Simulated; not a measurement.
Method: DFT PBE, scalar-relativistic, plane waves, PAW. Settings: cutoff 420 eV, Γ-centred meshes spaced at most about 0.3 Å⁻¹, and about 0.25 Å⁻¹ or finer for metals (2π included), Gaussian smearing. No spin polarisation.

Each guess is relaxed in cell and atoms at zero pressure, on a coarse mesh first where it starts far from rest and then on a converged one. The steps can't lower the symmetry of the start, but it can rise. Energies are static (0 K, no zero-point motion).

Two unrelaxed guesses for Sc₄AlAs:

A.

```cif
data_structure
_symmetry_space_group_name_H-M 'P4/mmm'
_symmetry_Int_Tables_number 123
_cell_length_a 5.8598
_cell_length_b 5.8598
_cell_length_c 3.8207
_cell_angle_alpha 90.000
_cell_angle_beta 90.000
_cell_angle_gamma 90.000
_cell_volume 131.19
loop_
_atom_site_label
_atom_site_type_symbol
_atom_site_symmetry_multiplicity
_atom_site_Wyckoff_symbol
_atom_site_fract_x
_atom_site_fract_y
_atom_site_fract_z
_atom_site_occupancy
Sc1 Sc 4 n 0.79521 0.50000 0.00000 1
Al1 Al 1 a 0.00000 0.00000 0.00000 1
As1 As 1 c 0.50000 0.50000 0.00000 1
```

B.

```cif
data_structure
_symmetry_space_group_name_H-M 'P4/mmm'
_symmetry_Int_Tables_number 123
_cell_length_a 4.6491
_cell_length_b 4.6491
_cell_length_c 6.5559
_cell_angle_alpha 90.000
_cell_angle_beta 90.000
_cell_angle_gamma 90.000
_cell_volume 141.70
loop_
_atom_site_label
_atom_site_type_symbol
_atom_site_symmetry_multiplicity
_atom_site_Wyckoff_symbol
_atom_site_fract_x
_atom_site_fract_y
_atom_site_fract_z
_atom_site_occupancy
Sc1 Sc 4 i 0.50000 0.00000 0.74904 1
Al1 Al 1 d 0.50000 0.50000 0.50000 1
As1 As 1 a 0.00000 0.00000 0.00000 1
```

Task: Do they relax into the same structure? If not, which is lower?

Result: No. B ends lower, by 1.10 eV/atom. A: P4/mmm at 21.9 Å³/atom → P4/mmm at 30.2 Å³/atom; B: P4/mmm at 23.6 Å³/atom → P4/mmm at 23.2 Å³/atom. Counting Al or Sc atoms around As (for each partner element, those within 1.25 times its shortest distance or 1.15 times the sum of covalent radii, where it is the nearest in units of that sum or under 1.3), the end of A has As 4 and the end of B has As 8. End of A. Conventional cell: a = 7.899 Å, c = 2.904 Å. Sc has 1 As at 2.53 Å, 3 Sc at 2.85–2.90 Å and 2 Sc at 3.57 Å; around Al lie 2 Al at 2.90 Å; As is surrounded by 4 Sc at 2.53 Å and 2 As at 2.90 Å. End of B. Conventional cell: a = 4.634 Å, c = 6.495 Å. Sc is surrounded by 2 Al at 2.83 Å, 2 As at 2.83 Å and 6 Sc at 3.25–3.28 Å; Al is surrounded by 8 Sc at 2.83 Å; As has 8 Sc at 2.83 Å.

Ends held by symmetry can be saddle points.
